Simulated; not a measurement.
An input:

```yaml
crystal:
  lattice:
    - [14.0, 0.0, 0.0]
    - [0.0, 14.4, 0.0]
    - [0.0, 0.0, 14.8]
  atoms:
    - { symbol: Br, position: [0.5, 0.5, 0.5], spin: 1.0 }
  symmetry: { detect: false, time_reversal: true }
hamiltonian:
  xc: lda
  pseudopotentials:
    kind: paw
    paw:
      Br: "pseudopotentials/Br.paw"
basis:
  ecutwfc: 420
  fft_grid_basis: typed
kpoints:
  mp_grid: { grid: [1, 1, 1], shift: [0, 0, 0] }
magnetization:
  spin_polarized: true
scf:
  occupations: { method: fermi_dirac, width: 0.01 }
```

Output

```
Warning: the record states the generating functional pbe (its physics header spells it `PBE`), which answers neither for hamiltonian.xc's functional nor for the lda family's — results may be inconsistent (PPs are generated against a specific XC)
Engine: dft, x86_64-unknown-linux-gnu
Pseudopotentials: kind: paw
Pseudopotential: Br, paw, valence charge 7, recommended cutoff 420 eV (normal) 
Functional definition: SPW92
  exchange = slater_x
  correlation = pw_c
Crystal: 1 atoms, lattice volume = 2983.680 Å³
Basis set: ecut = 420 eV, 58327 PW (Γ)
Bands: 8, of which v1, the nominal top of the filled ones, is band 4 counted from 1 (3 counted from 0)
Symmetry: 1 space group operations
k-points: 1
Non-local potential: Br, projectors of the file, l = 0: 2, l = 1: 2, l = 2: 2
PAW form: soft (Blöchl's): semilocal exchange-correlation on the pseudo side does not see the compensation charge
PAW frozen core: Br, regenerated for the run's functional, and the local potential with it (the file was generated under x = pbe(κ = 0.804, μ = 0.2195149727645171), c = pbe(β = 0.06672455060314922))
PAW one-centre angular grid: Br, 110 points (default); XC on 64 Gauss nodes
Initial density: superposition of atomic densities (neutral atoms: chi_scale 0, normalization atom)
Starting moments: Σ|m| = 1 μB on 1 of 1 site
Initial wavefunctions: pseudopotential atomic-orbital guess
Functional: x = slater, c = lda
iter 1 solved again at ethr=6.46e-5 eV; its pass at ethr=3.10e-3 eV (dr2=4.53e-3 eV) is discarded
SCF iter   1: F=—  HF=-2691.893175 eV  |F-HF|=—  |Δ(HF+E_count)|=         —  Δρ=4.23e-4 (↑2.10e-4 ↓4.23e-4)  dr2=5.48e-3  dr2_m=1.52e-3  M=1.000 μB ∫|m|=1.004 μB  β_m=0.30  ethr=6.46e-5  ⟨swp⟩=3.0  Hψ=199  notcnv=0
eigensolver tolerance schedule calibrated: the retry pair's looser diagonalisation under-reported the residual by θ = 0.17 (0.10/decade); ethr = c·dr2/N_el runs at the constant in force after the calibration composes with the one it found (an armed cap, an earlier calibration), c = 9.4e-2
spin=Collinear: Resta preconditioning applied to the charge; magnetization (m = ρ↑ − ρ↓) channel mixes plain (no charge-response kernel on spin).
SCF iter   2: F=—  HF=-2691.892038 eV  |F-HF|=—  |Δ(HF+E_count)|=   1.14e-3  Δρ=2.72e-4 (↑1.42e-4 ↓2.72e-4)  dr2=1.29e-3  dr2_m=8.26e-4  M=1.000 μB ∫|m|=1.003 μB  β_m=1.00  ethr=6.46e-5  ⟨swp⟩=2.0  Hψ=23  notcnv=0
spin-set hold released at iteration 2 (site moments show no strong build): the magnetisation degrees of freedom join the quasi-Newton model from the next iteration; the mixer history was kept
SCF iter   3: F=—  HF=-2691.891829 eV  |F-HF|=—  |Δ(HF+E_count)|=   2.09e-4  Δρ=4.21e-5 (↑3.54e-5 ↓4.21e-5)  dr2=6.99e-5  dr2_m=7.93e-6  M=1.000 μB ∫|m|=1.003 μB  β_m=0.30  ethr=1.73e-5  ⟨swp⟩=3.0  Hψ=32  notcnv=0
SCF iter   4: F=—  HF=-2691.892188 eV  |F-HF|=—  |Δ(HF+E_count)|=   3.59e-4  Δρ=2.55e-5 (↑2.55e-5 ↓1.91e-5)  dr2=5.47e-5  dr2_m=3.72e-6  M=1.000 μB ∫|m|=1.003 μB  β_m=0.57  ethr=9.37e-7  ⟨swp⟩=2.0  Hψ=25  notcnv=0
SCF iter   5: F=—  HF=-2691.892372 eV  |F-HF|=—  |Δ(HF+E_count)|=   1.83e-4  Δρ=2.38e-5 (↑2.77e-6 ↓2.38e-5)  dr2=1.42e-5  dr2_m=3.82e-6  M=1.000 μB ∫|m|=1.003 μB  β_m=0.42  ethr=7.33e-7  ⟨swp⟩=2.0  Hψ=32  notcnv=0
SCF iter   6: F=—  HF=-2691.892371 eV  |F-HF|=—  |Δ(HF+E_count)|=   2.61e-7  Δρ=1.49e-5 (↑3.17e-6 ↓1.49e-5)  dr2=5.65e-6  dr2_m=1.59e-6  M=1.000 μB ∫|m|=1.003 μB  β_m=0.33  ethr=1.91e-7  ⟨swp⟩=1.0  Hψ=16  notcnv=0
SCF iter   7: F=—  HF=-2691.892371 eV  |F-HF|=—  |Δ(HF+E_count)|=   1.95e-7  Δρ=5.89e-6 (↑2.03e-6 ↓5.89e-6)  dr2=8.96e-7  dr2_m=2.73e-7  M=1.000 μB ∫|m|=1.003 μB  β_m=0.64  ethr=7.56e-8  ⟨swp⟩=1.0  Hψ=16  notcnv=0
SCF iter   8: F=—  HF=-2691.892371 eV  |F-HF|=—  |Δ(HF+E_count)|=   6.38e-8  Δρ=3.65e-6 (↑3.82e-7 ↓3.65e-6)  dr2=3.35e-7  dr2_m=8.94e-8  M=1.000 μB ∫|m|=1.003 μB  β_m=0.36  ethr=1.20e-8  ⟨swp⟩=1.0  Hψ=16  notcnv=0
iter 9 did not close the SCF: its close was put off for the exchange–correlation potential of the local minority spin (scf_convergence_deferred on its scf_iter line)
SCF iter   9: F=-2691.892371 eV  HF=-2691.892371 eV  |F-HF|=1.11e-8  |Δ(HF+E_count)|=   1.09e-8  Δρ=1.25e-6 (↑1.01e-7 ↓1.25e-6)  dr2=3.83e-8  dr2_m=1.06e-8  M=1.000 μB ∫|m|=1.003 μB  β_m=0.58  ethr=1.34e-9  ⟨swp⟩=1.5  Hψ=41  notcnv=0
iter 10 met the thresholds in force, and the SCF goes on: an eigenvalue changes by 11.67 meV, over its tolerance of 1.00 meV (output.eigenvalues, Limitations)
SCF iter  10: F=-2691.892371 eV  HF=-2691.892371 eV  |F-HF|=8.71e-9  |Δ(HF+E_count)|=   3.09e-9  Δρ=1.05e-6 (↑2.88e-8 ↓1.05e-6)  dr2=2.79e-8  dr2_m=7.28e-9  M=1.000 μB ∫|m|=1.003 μB  β_m=0.34  ethr=5.13e-10  ⟨swp⟩=1.0  Hψ=40  notcnv=0
iter 11 met the thresholds in force, and the SCF goes on: an eigenvalue changes by 13.25 meV, over its tolerance of 1.00 meV (output.eigenvalues, Limitations)
SCF iter  11: F=-2691.892371 eV  HF=-2691.892371 eV  |F-HF|=9.23e-11  |Δ(HF+E_count)|=  8.51e-10  Δρ=1.65e-7 (↑3.72e-8 ↓1.65e-7)  dr2=5.77e-10  dr2_m=2.25e-10  M=1.000 μB ∫|m|=1.003 μB  β_m=1.00  ethr=3.73e-10  ⟨swp⟩=1.0  Hψ=40  notcnv=0
Mixer restart at iter 11: flushing history
SCF iter  12: F=-2691.892371 eV  HF=-2691.892371 eV  |F-HF|=1.66e-8  |Δ(HF+E_count)|=   1.66e-9  Δρ=1.42e-6 (↑3.22e-8 ↓1.42e-6)  dr2=5.15e-8  dr2_m=1.33e-8  M=1.000 μB ∫|m|=1.003 μB  ethr=7.74e-12  ⟨swp⟩=1.0  Hψ=48  notcnv=0
SCF 1 converged in 12 iterations: F = -2691.892371 eV  dr2 = 5.15e-8
iteration 12: the least curvature of the free energy that was read at this close is 0.551 (0.981 in the run's own bands): not negative
smearing (spin ↓): bands 1 to 3 share 2.000 electrons (bands counted from 0; each is filled to between 0.6665 and 0.6668 of a full level; at each k-point the levels lie within 1.5e-5 eV, against a smearing width of 0.0100 eV). The entropy term TS of this state is 0.0191 eV
SCF converged after 12 iterations
an eigenvalue changed by more than its tolerance at an iteration that met the thresholds in force, so the SCF went on 2 times, its first undamped step at iteration 11: the last check found none over its tolerance
Magnetization: 1.0000 μB (4.0000 up, 3.0000 down)
Absolute magnetization: 1.0003 μB (∫|ρ↑−ρ↓|, with the PAW one-centre terms)
Spin contamination: 0.0005 ħ² per cell (⟨S²⟩ above its minimum at these occupations)
Per-site moments (μB) at R_I (Å): [(1.0000000518018133, 5.775)]
Free energy (F): -2691.892371 eV
Harris-Foulkes:  -2691.892371 eV  (|F-HF|=1.66e-8)
Internal energy: -2691.873276 eV  (E = F + TS)
E sigma→0 (E₀):  -2691.882823 eV
Entropy (-TS):   -0.019095 eV (-19.095 meV/atom)
Fermi energy:    -7.555887 eV
--- Per-component energies (eV) ---
  E_band       = -80.139027
  E_kinetic    = 131.876916
  E_local      = -643.825811  (includes V_loc(G=0)·N_el)
  E_nonlocal   = 71.383893
  E_hartree    = 236.714130
  E_xc         = -257.909253
  E_vxc        = -100.672900  (∫ρ·V_xc dr)
  E_paw        = -2160.844238  (= ΣΔE_a)
  E_vpaw       = -12.329408  (= ΣTr[D̂ρ^β])
  E_aug_tail   = -0.000000  (compensation charges beyond the density's cutoff)
  E_ewald      = -69.475424
  E_core_change = 0.206511  (= ΣΔE_core)
  E_smearing   = -0.019095  (= −TS)
  E_closure    = 0.000000  (closes the sum)
  Σ components = -2691.892371   (vs F -2691.892371, Δ=0.00e0)
--- Band table (eV) ---
  k-point 0 ↑: bands = ["-20.5448", "-8.2056", "-8.2056", "-8.2056", "-0.4204", "0.3346", "0.5758", "0.6066"]
  k-point 0 ↓: bands = ["-19.8517", "-7.5628", "-7.5628", "-7.5628", "-0.3642", "0.3569", "0.5895", "0.6212"]
```

Timing: the run behind this needed 17 s of wall time on 2 threads (processor not recorded). The program was a development build.
